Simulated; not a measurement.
**LaN (WC-type structure)**

Method: PBE, scalar-relativistic; no spin polarisation; PAW, 420 eV, 12×12×10 k-mesh, Gaussian smearing of 0.05 eV. The datasets are the program's generated set soft_2.

```
La N
1.0
     3.56703    0.00000    0.00000
    -1.78352    3.08914    0.00000
     0.00000    0.00000    3.24760
La N
1 1
Cartesian
  0.0000 0.0000 0.0000
  1.7835 1.0297 1.6238
```

This is a trial structure; measured cells of the compound in the Crystallography Open Database are in space group Fm-3m (rock salt).

The geometry was relaxed with PBE and stays fixed; the gap of the first row includes a band path, the others are on their meshes. A negative pressure means that the level wants a smaller cell.

```tsv
level	k-mesh	gap (eV)	P (GPa)	f electrons (Löwdin)	rough cost (core-min)
PBE	12×12×10	metal	0.0	0.31	–
PBEsol	12×12×10	metal	-4.5	0.31	0.1
r²SCAN	12×12×10, 500 eV	metal	-0.7	0.29	0.21
PBE with spin–orbit coupling	12×12×10	metal	0.0	0.31	0.5
```

**Question.** Give the gap and the pressure for LDA (12×12×10).

**Answer.** Gap zero (metallic), pressure -7.3 GPa; cost about 5 core-seconds.

**Why the levels differ.**

To first order a pressure P at this geometry moves the equilibrium volume by ΔV/V ≈ P/B0, with B0 = 110 GPa from PBE's equation of state: r²SCAN −0.70/109.6 = −0.6 %, about 17.8 Å³/atom; PBEsol −4.53/109.6 = −4.1 %, about 17.2 Å³/atom; LDA −7.25/109.6 = −6.6 %, about 16.7 Å³/atom (from 17.89). These are estimates, not relaxations, and those over 6 % overshoot where the cell shrinks, since it stiffens.

The pressures rise from LDA over PBEsol to PBE. The gradient terms favour an uneven density and so weaken the binding; PBEsol's are smaller than PBE's, and LDA has none.

Pressures are a third of the stress tensor's trace; costs are rough, on shared cores (Arm Neoverse V2).
